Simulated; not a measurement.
## IrP in the zincblende structure

Computed with an electronic-structure code (plane waves, PAW, 420 eV cutoff): PBE, scalar-relativistic, no spin polarisation, 12×12×12 k-mesh, Gaussian smearing of 0.05 eV; PAW files: the program's generated set soft_2.

```yaml
crystal:
  lattice:
    - [0.00000, 2.62584, 2.62584]
    - [2.62584, 0.00000, 2.62584]
    - [2.62584, 2.62584, 0.00000]
  atoms:
    - { symbol: Ir, position: [0.00000, 0.00000, 0.00000] }
    - { symbol: P, position: [0.25000, 0.25000, 0.25000] }
```

The start was a prototype's sites filled with these elements, not a measured cell.

The geometry was relaxed with PBE and stays fixed; the gap of the first row includes a band path, the others are on their meshes. A negative pressure means that the level wants a smaller cell.

```csv
level,k-mesh,gap (eV),P (GPa),rough cost (core-min)
PBE,12×12×12,metal,-0.1,–
```

And under PBEsol (12×12×12): gap, pressure?

Gap zero (metallic), pressure -5.3 GPa; cost of the order of 4 core-seconds.

What do the gap and the pressure become under r²SCAN (12×12×12, 500 eV)?

Gap zero (metallic), pressure -3.6 GPa; cost of the order of 9 core-seconds.

And under PBE with spin–orbit coupling (12×12×12): gap, pressure?

Gap zero (metallic), pressure 0.3 GPa; cost of the order of 21 core-seconds.

And under LDA (12×12×12): gap, pressure?

Gap zero (metallic), pressure -8.2 GPa; cost of the order of 4 core-seconds.

**Why the levels differ.**

To first order a pressure P at this geometry moves the equilibrium volume by ΔV/V ≈ P/B0, with B0 = 170 GPa from PBE's equation of state: r²SCAN −3.58/169.7 = −2.1 %, about 17.7 Å³/atom; PBEsol −5.27/169.7 = −3.1 %, about 17.5 Å³/atom; LDA −8.18/169.7 = −4.8 %, about 17.2 Å³/atom (from 18.11). These are estimates, not relaxations.

The pressures rise from LDA over PBEsol to PBE. The gradient terms favour an uneven density and so weaken the binding; PBEsol's are smaller than PBE's, and LDA has none.

Pressures are a third of the stress tensor's trace; costs are rough, on shared cores (Arm Neoverse V2).
